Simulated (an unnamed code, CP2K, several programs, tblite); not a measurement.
Energy against volume for rocksalt BaTe, at fixed shape and fractional coordinates, computed by several methods (PBE and r2SCAN, where shown, with plane waves in the unnamed code); the cell shown is that of r2SCAN. The symmetry is Fm-3m (No. 225, cubic); a = 7.065 Å in the conventional setting, 44.08 Å³ an atom. Ba is surrounded by 6 Te at 3.53 Å; Te is surrounded by 6 Ba at 3.53 Å. Spin-unpolarised throughout; all numbers are computed. Energies count from each curve's lowest point; fits are third-order Birch-Murnaghan.

```cif
data_structure
_symmetry_space_group_name_H-M 'Fm-3m'
_symmetry_Int_Tables_number 225
_cell_length_a 7.0648
_cell_length_b 7.0648
_cell_length_c 7.0648
_cell_angle_alpha 90.000
_cell_angle_beta 90.000
_cell_angle_gamma 90.000
_cell_volume 352.61
loop_
_atom_site_label
_atom_site_type_symbol
_atom_site_symmetry_multiplicity
_atom_site_Wyckoff_symbol
_atom_site_fract_x
_atom_site_fract_y
_atom_site_fract_z
_atom_site_occupancy
Ba1 Ba 4 a 0.00000 0.00000 0.00000 1
Te1 Te 4 b 0.50000 0.00000 0.00000 1
```

light PBE (260 eV and a coarse mesh), on the shape of the cell shown:
```tsv
V (Å³/atom)	E (meV/atom)
40.550	88.20
42.313	77.63
44.076	25.69
45.839	63.98
47.602	0.00
49.365	4.93
```
The points scatter about the fit by more than 0.3 meV an atom, since at so low a cutoff the number of plane waves jumps with the volume, so no fit is quoted.

r2SCAN, on the shape of its own relaxed cell:
```tsv
V (Å³/atom)	E (meV/atom)
41.432	16.57
42.754	3.83
44.076	0.00
45.399	3.75
46.721	13.96
```
V₀ = 44.05 Å³ an atom and B₀ = 31 GPa.

GFN2-xTB (tblite), on the shape of the cell shown, as a cluster of 64 atoms at the zone centre:
```csv
V (Å³/atom),E (meV/atom)
38.787,50.37
41.432,38.49
44.076,0.00
46.721,12.24
49.365,31.86
```
This method gives a far smaller gap than DFT in a full basis, or none.
The points scatter about the fit by more than 0.3 meV an atom, so no fit is quoted.

Problem. PBE, on the shape of its own relaxed cell, gives
```
V (Å³/atom)  E (meV/atom)
     41.432         15.82
     42.754          3.74
     44.076          0.00
     45.399          3.36
     46.721         12.77
```
What equilibrium volume and bulk modulus follow?

Solution. V₀ = 44.08 Å³ an atom and B₀ = 29 GPa.

PBE/DZVP (CP2K), on the shape of the cell shown:

| V (Å³/atom) | E (meV/atom) |
| --- | --- |
| 38.787 | 106.46 |
| 41.432 | 30.79 |
| 44.076 | 0.00 |
| 46.721 | 1.60 |
| 49.365 | 26.63 |

V₀ = 45.21 Å³ an atom and B₀ = 29 GPa.

No spin-orbit coupling is included; it can move band edges with weight on the heavy atoms by tenths of an eV.

Wall time of the runs, where recorded: PBE single point in the unnamed code (11 runs, 2 atoms), 0.29 to 0.86 s each on 2 threads; r2SCAN single point in the unnamed code (5 runs, 2 atoms), 1.9 to 2.1 s each on 2 threads. They ran on Arm Neoverse V2. The times give a sense of scale, and aren't a controlled comparison. The hosts were shared with other jobs. The unnamed code was a development build.
